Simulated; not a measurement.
## Ba₃In₂Br₂O₅: input and output

input.yaml

```yaml
crystal:
  lattice:
    - [0.0, 4.250899, 0.0]
    - [4.250899, 0.0, 0.0]
    - [2.12545, 2.12545, -12.508637]
  atoms:
    - { symbol: Ba, position: [0.5, 0.5, 0.0] }
    - { symbol: Ba, position: [0.3386, 0.3386, 0.3228] }
    - { symbol: Ba, position: [0.6614, 0.6614, 0.6772] }
    - { symbol: In, position: [0.0822, 0.0822, 0.8356] }
    - { symbol: In, position: [0.9178, 0.9178, 0.1644] }
    - { symbol: Br, position: [0.2053, 0.2053, 0.5894] }
    - { symbol: Br, position: [0.7947, 0.7947, 0.4106] }
    - { symbol: O, position: [0.594, 0.094, 0.812] }
    - { symbol: O, position: [0.094, 0.594, 0.812] }
    - { symbol: O, position: [0.406, 0.906, 0.188] }
    - { symbol: O, position: [0.906, 0.406, 0.188] }
    - { symbol: O, position: [0.0, 0.0, 0.0] }
  symmetry: { tolerance: 0.0003 }
kpoints:
  mp_grid: { grid: [6, 6, 6], shift: [0, 0, 0] }
  band_path:
    path:
      - [0.0, 0.0, 0.0]
      - [0.5, 0.5, 0.5]
      - [0.5, 0.5, 0.25]
      - [0.0, 0.5, 0.0]
      - [0.0, 0.0, 0.0]
      - [0.0, 0.0, -0.5]
      - [0.0, 0.48556384, -0.25721808]
      - [0.0, 0.51443616, 0.25721808]
      - [0.0, 0.0, 0.0]
      - [0.5, 0.5, 0.5]
      - [0.48556384, 0.51443616, 0.5]
    npoints: 6
magnetization:
  spin_polarized: false
scf:
  occupations: { method: fermi_dirac }
  lower_state_search: "off"
  max_iter: 200
hamiltonian:
  pseudopotentials: { kind: paw }
  xc: r2scan
basis:
  ecutwfc: 500
  fft_grid_basis: typed
output:
  forces: true
  stress: true
  eigenvalues: true
  bader: true
  populations: true
  elf: true
  write_potential: true
  volumetric_format: npy
  dos:
    e_range: [-12, 8]
    de: 0.05
    projected: { site_lists: { Ba: [Ba], Br: [Br], In: [In], O: [O] } }
checkpoint:
  read: saved_state
```

The saved state is an earlier solution for the same cell, perhaps on another mesh. 

Output (shortened):

```
Free energy (F): -37561.3241 eV
Harris-Foulkes:  -37561.3241 eV  (|F-HF|=3.33e-9)
Internal energy: -37561.3241 eV  (E = F + TS)
E sigma→0 (E₀):  -37561.3241 eV
Entropy (-TS):    0.0000 eV (-0.000 meV/atom)
Fermi energy:    9.6727 eV
--- Forces (eV/Å), atoms counted from 1 ---
  atom   1  Ba     0.0000     0.0000     0.0000
  atom   2  Ba     0.0000     0.0000     0.7731
  atom   3  Ba     0.0000     0.0000    -0.7731
  atom   4  In     0.0000     0.0000     0.1317
  atom   5  In     0.0000     0.0000    -0.1317
  atom   6  Br     0.0000     0.0000     0.3334
  atom   7  Br     0.0000     0.0000    -0.3334
  atom   8  O      0.0000     0.0000    -0.1012
  atom   9  O      0.0000     0.0000    -0.1012
  atom  10  O      0.0000     0.0000     0.1012
  atom  11  O      0.0000     0.0000     0.1012
  atom  12  O      0.0000     0.0000     0.0000
--- Stress (GPa, compression-positive) ---
        3.1707       0.0000       0.0000
        0.0000       3.1707       0.0000
        0.0000       0.0000       3.5138
  P = ⅓ Tr σ = 3.2850 GPa (32.850 kbar)
--- Löwdin populations: 12 sites ---
  site symbol       q [e]
     0     Ba      8.0703
     1     Ba      8.2351
     2     Ba      8.2351
     3     In     12.0943
     4     In     12.0943
     5     Br      7.5635
     6     Br      7.5635
     7      O      7.0306
     8      O      7.0306
     9      O      7.0306
    10      O      7.0306
    11      O      7.0088
  spilling = 0.0101 (of n_electrons = 100.0000)
--- Bader charges: 12 sites ---
  site symbol  charge [e]  shift [e]
     0     Ba      1.5907     0.0000
     1     Ba      1.5156     0.0000
     2     Ba      1.5156     0.0000
     3     In      1.8928     0.0028
     4     In      1.8928     0.0028
     5     Br     -0.7510     0.0000
     6     Br     -0.7510     0.0000
     7      O     -1.3757     0.0009
     8      O     -1.3757     0.0009
     9      O     -1.3757     0.0009
    10      O     -1.3757     0.0009
    11      O     -1.4027     0.0022
```

Origin: a known structure type with other elements, at an estimated volume, so it need not be a known compound.

Time and hardware: the run behind this (12 atoms in its input) took 3 min of wall time on one thread (processor not recorded). The program was a development build.
